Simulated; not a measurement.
A trial cell of Ti₂RuO₆, before relaxation:

```cif
data_structure
_symmetry_space_group_name_H-M 'P 1'
_symmetry_Int_Tables_number 1
_cell_length_a 7.1749
_cell_length_b 7.1749
_cell_length_c 4.6644
_cell_angle_alpha 91.918
_cell_angle_beta 91.918
_cell_angle_gamma 23.653
_cell_volume 96.28
loop_
_atom_site_label
_atom_site_type_symbol
_atom_site_fract_x
_atom_site_fract_y
_atom_site_fract_z
_atom_site_occupancy
Ti1 Ti 0.34230 0.34230 0.97989 1
Ti2 Ti 0.65770 0.65770 0.02011 1
Ru1 Ru 0.00000 0.00000 0.50000 1
O1 O 0.43647 0.43647 0.68507 1
O2 O 0.77481 0.77481 0.79736 1
O3 O 0.09764 0.09764 0.80853 1
O4 O 0.90236 0.90236 0.19147 1
O5 O 0.22519 0.22519 0.20264 1
O6 O 0.56353 0.56353 0.31493 1
```

Level of theory: DFT PBE, scalar-relativistic, plane waves, PAW. Cutoff 420 eV, Gaussian smearing, Γ-centred meshes. Cell and atoms relax first on a coarse mesh and then on a finer one. In between, the cell is made exact in the group found at 0.06 Å. In metals the finer mesh still leaves noise of several meV/atom or more. The steps can't lower the symmetry of their start. Collinear spin, starting moments Ti 1.0 (×2); Ru 1.0 μB.

A guess keeps its type if space group and coordination stay and the shape of the cell changes little (axis ratios within about 15 %, angles within 6°); the volume may change.

Problem. Does this structure survive the relaxation?

Solution. It keeps its type. The symmetry stays C2/m (No. 12). The volume per atom grows by 6.4 %, from 10.7 to 11.4 Å³. The shortest distance goes from 1.93 Å (Ti–O) to 1.95 Å (Ti–O). Counting neighbours within 15 % of an atom's shortest distance, the start has O 3, Ru 6, Ti 6 and the end O 3, Ru 6, Ti 6.

Formation energies are uncorrected and refer to the elements' standard structures at the same level (O₂ as a molecule).

Problem. At what energy does it end?

Solution. −2.27 eV/atom. Whether it is stable depends on the other phases of the system, which aren't compared here.

The last run used collinear spin, a 12×12×8 mesh (in the run's order of axes) for its 9-atom cell and Gaussian smearing of 0.10 eV. The magnetic state reached may not be the lowest. A later test with randomly moved atoms came back to the same energy, though modes that don't fit the test's cell weren't probed.

Wall times with 9 atoms in the input, where recorded: PBE single point, 19 s; PBE cell relaxation (2 runs), 1.7 to 7.6 min each. They ran on 4 threads of Intel Xeon at 2.7 GHz. Launch command: `dft run input.yaml --threads 4 --pin off --max-ram 8192MiB --backend cpu --events-out ev --progress --plain --runs-dir out`. This isn't a like-for-like benchmark. The hosts were shared, and the program was a development build.
